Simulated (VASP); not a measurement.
**HfS2: single point with PBE+D3(BJ)**

HfS2, a slab with vacuum:

```
Hf S
1.0
     3.62233    0.00000    0.00000
    -1.81116    3.13703    0.00000
     0.00000    0.00000   32.00000
Hf S
1 2
Direct
  0.00000 0.00000 0.50000
  0.33333 0.66667 0.54540
  0.66667 0.33333 0.45460
```

The cell was built by a generator and needn't be a form met in nature.

```
Program                : VASP 6.6.1
Task                   : single point
Functional             : PBE
Dispersion             : D3(BJ)
Potentials or basis    : VASP PAW PBE potentials, release 64 (Hf_pv, S)
Cutoff                 : 520 eV
k mesh                 : 9 × 9 × 1
Occupations            : gaussian, width 0.02 eV
Spin                   : no spin polarisation
Dipole correction      : yes
Further INCAR settings : ALGO = Normal; EDIFF = 1e-07; NBANDS = 18
```

| Quantity | Value |
| --- | --- |
| Largest force | 0.058 eV/Å |
| Band gap on the k mesh | 1.26 eV, indirect (least direct gap 2.08 eV) |
| Dispersion energy per atom | -0.228 eV |

Forces in eV/Å, atoms in the order of the input:
```
Hf   0.000  0.000  0.000
S    0.000  0.000 -0.058
S    0.000  0.000  0.058
```

Levels at points of the mesh, in eV from the valence-band top:
```
           k point  band 8  band 9  band 10  band 11  band 12  band 13  band 14  band 15
(0.00, 0.00, 0.00)   -2.59   -0.91     0.00     0.00     2.08     2.08     2.78     5.33
```

Run time: 96 s on 1 thread of Intel(R) Xeon(R) 6975P-C (Granite Rapids), on a shared host, peak memory 0.46 GiB.

Caveat: spin-orbit coupling is left out, which moves the levels of the heavy elements. PBE gaps usually lie below the measured ones, often by a third to a half.
